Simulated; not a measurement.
Ge5S: relaxation step by step

Recipe of this trial structure of Ge5S: random cell by space group and Wyckoff sites (P4/mmm, No. 123). The dimensions are guesses.

```
CELL_PARAMETERS angstrom
5.80707 0.00000 0.00000
0.00000 5.80707 0.00000
0.00000 0.00000 3.77798
ATOMIC_POSITIONS crystal
Ge 0.79271 0.50000 0.00000
Ge 0.20729 0.50000 0.00000
Ge 0.50000 0.79271 0.00000
Ge 0.50000 0.20729 0.00000
Ge 0.50000 0.50000 0.00000
S 0.00000 0.00000 0.50000
```

The calculation used an electronic-structure code, DFT PBE, scalar-relativistic, plane waves, PAW. Cutoff 420 eV, Gaussian smearing, Γ-centred meshes. Cell and atoms relax first on a coarse mesh and then on a finer one. In between, the cell is made exact in the group found at 0.06 Å. In metals the finer mesh still leaves noise of several meV/atom or more. The steps can't lower the symmetry of their start. No spin polarisation.

Steps on the 4×4×4 mesh (6 atoms, 19 steps). The free energy counts from the last step; some steps are skipped; the plane-wave basis is renewed at times, which shifts energy and pressure.

| step | ΔF (meV/atom) | V (Å³/atom) | P (GPa) | largest force component (eV/Å) |
| --- | --- | --- | --- | --- |
| 1 | 4970.7 | 21.23 | 85.18 | 29.362 |
| 3 | 1214.7 | 23.80 | 19.65 | 1.571 |
| 5 | 606.0 | 25.30 | 3.82 | 0.276 |
| 7 | 482.7 | 24.15 | 0.58 | 0.547 |
| 9 | 380.1 | 22.59 | 1.52 | 0.463 |
| 11 | 342.3 | 22.87 | -2.77 | 0.194 |
| 13 | 337.2 | 22.36 | 0.00 | 0.026 |
| 15 | 72.7 | 23.67 | 5.39 | 0.010 |
| 17 | 3.9 | 26.79 | 0.19 | 0.001 |
| 19 | 0.0 | 27.05 | 0.27 | 0.001 |

Steps on the 2×2×8 mesh (6 atoms, 9 steps). The free energy counts from the last step; the plane-wave basis is renewed at times, which shifts energy and pressure.

```csv
step,ΔF (meV/atom),V (Å³/atom),P (GPa),largest force component (eV/Å)
1,45.3,27.05,1.09,0.333
2,6.0,25.84,1.37,0.230
3,1.7,26.63,0.01,0.052
4,0.8,26.54,-0.01,0.056
5,4.2,26.10,0.04,0.276
6,0.3,26.46,-0.02,0.053
7,3.5,26.11,0.12,0.279
8,-0.1,26.39,-0.03,0.004
9,0.0,26.39,-0.03,0.004
```

The relaxed structure, after a last relaxation on the converged mesh:

```cif
data_structure
_symmetry_space_group_name_H-M 'P4/mmm'
_symmetry_Int_Tables_number 123
_cell_length_a 7.8511
_cell_length_b 7.8511
_cell_length_c 2.5251
_cell_angle_alpha 90.000
_cell_angle_beta 90.000
_cell_angle_gamma 90.000
_cell_volume 155.65
loop_
_atom_site_label
_atom_site_type_symbol
_atom_site_symmetry_multiplicity
_atom_site_Wyckoff_symbol
_atom_site_fract_x
_atom_site_fract_y
_atom_site_fract_z
_atom_site_occupancy
Ge1 Ge 4 n 0.83776 0.50000 0.00000 1
Ge2 Ge 1 c 0.50000 0.50000 0.00000 1
S1 S 1 b 0.00000 0.00000 0.50000 1
```

The symmetry stays P4/mmm (No. 123). The volume per atom grows by 22.2 %, from 21.2 to 25.9 Å³. The shortest distance goes from 1.70 Å (Ge–Ge) to 2.53 Å (Ge–Ge and S–S). The ratio c/a of the conventional cell changes by a factor of 0.49. The energy falls by about 4.9 eV/atom (the start's value is from the coarse mesh). Ge on a site of symmetry m2m is surrounded by 4 Ge at 2.53–2.65 Å; Ge on a site of symmetry 4/mmm has 6 Ge at 2.53–2.65 Å; S has 2 S at 2.53 Å.

```yaml
Volume_per_atom: 25.94 Å³
Density: 4.22 g/cm³
Energy_over_the_elements: +0.68 eV/atom
Gap_on_the_6×6×14_mesh_of_the_6-atom_cell: 0 eV (a metal)
```

The zero of energy is the elements' standard structures at the same level; no fitted shifts are applied.

The last run used Gaussian smearing of 0.10 eV. The reference form of S is held partly by dispersion forces, which this level lacks. Symmetry constrained the relaxation, so the result can be a saddle point. In all, the 4 runs took 12 min on 1 thread of Intel(R) Xeon(R) Platinum 8259CL CPU @ 2.50GHz (Skylake/Cascade Lake) (shared host). Another cell of Ge5S relaxed alike, in P-6m2, lies 0.43 eV/atom lower, so this cell isn't the stable form at this level.
